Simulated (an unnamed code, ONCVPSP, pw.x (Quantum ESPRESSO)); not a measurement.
# Th (Z = 90): does the ONCV potential hold in the solid?

```
Element                 : thorium (Th)
Generator               : ONCVPSP 4.0.1
Type                    : optimised norm-conserving Vanderbilt (ONCV)
Functional              : PBE
Relativity              : scalar-relativistic
Frozen core             : [Xe] 4f14 5d10
Valence charge          : 12
Reference configuration : 6s2 6p6 6d2 7s2
Partial waves           : 6s+7s: rc 2.65 bohr, ncon 5, nbas 8, qcut 4.7 1/bohr, 2 projectors; 6p: rc 3.10 bohr, ncon 4, nbas 8, qcut 4.7 1/bohr, 2 projectors, debl 3 Ha; 6d: rc 3.20 bohr, ncon 4, nbas 8, qcut 2.6 1/bohr, 2 projectors, debl 1.6 Ha; f scattering state at 0.14 Ha: rc 3.35 bohr, ncon 4, nbas 7, qcut 3.2 1/bohr, 1 projector
Local potential         : polynomial inside 1.80 bohr (lpopt 5, dvloc0 2 Ha)
Core correction         : Teter function fitted to the true core (icmod 2), fcfact 0.3
```

In the f channel the program set the typed energies aside and used -0.140 Ha.

Atomic tests: cutoffs needed: 8.8 Ha and 20 Ha (the cutoffs (Ha) at which the residual kinetic energy of the hardest occupied pseudo-wave falls to 1 and 0.1 mHa per electron); ghost test: no bound ghost flagged; GHOST(+) flagged for s at 81.0 eV, d at 240.2 eV; largest excitation error: -13 meV (all-electron minus pseudo) for 6s2 6p6 6d3 7s0, out of 4 test configurations.

Crystal test: bcc Th in pw.x 7.5, no spin, 12³ k-points, Fermi–Dirac smearing 0.01 Ry, cutoffs 50/200 Ry. The reference is all-electron LAPW (unnamed code) with the same functional, mesh and smearing; V0 and B0 come from Birch–Murnaghan fits to the pressures at five volumes. Errors are pseudo minus all-electron; Δ is the rms difference of the E(V) curves that follow from these fits, minima aligned, over ±6 % about the mean V0. Mesh and smearing are coarse, so the numbers serve the comparison and aren't converged zero-temperature values; the lattice is a test structure that the element need not adopt.

All-electron: a0 = 4.029 Å (V0 = 32.69 Å³/atom), B0 = 58.8 GPa.

How far does the potential miss the all-electron equation of state?

mean pressure error (GPa): -0.33; a0 (Å): 4.021; a0 error (%): -0.20; B0 error (%): -4.2; Δ (meV/atom): 2.6.

```json
{"V (Å³/atom)": "31.235", "P all-electron (GPa)": "2.92", "P pseudo (GPa)": "2.39"}
{"V (Å³/atom)": "32.057", "P all-electron (GPa)": "1.19", "P pseudo (GPa)": "0.79"}
{"V (Å³/atom)": "32.879", "P all-electron (GPa)": "-0.33", "P pseudo (GPa)": "-0.64"}
{"V (Å³/atom)": "33.701", "P all-electron (GPa)": "-1.69", "P pseudo (GPa)": "-1.92"}
{"V (Å³/atom)": "34.523", "P all-electron (GPa)": "-2.89", "P pseudo (GPa)": "-3.06"}
```

At the middle volume, how do free energy and pressure move when the wave cutoff is lowered (ecutrho kept at four times it)?

```json
{"cutoff (Ry)": "22", "shift of F (meV/atom)": "+155.3", "shift of P (GPa)": "+0.29"}
{"cutoff (Ry)": "30", "shift of F (meV/atom)": "+95.7", "shift of P (GPa)": "-0.68"}
{"cutoff (Ry)": "40", "shift of F (meV/atom)": "+8.7", "shift of P (GPa)": "-0.21"}
```

The run at the middle volume (72 k-points, 9 iterations) took about 21 s on one core of a shared host (Intel(R) Xeon(R) 6975P-C, 192 threads, 756 GiB, load 145).
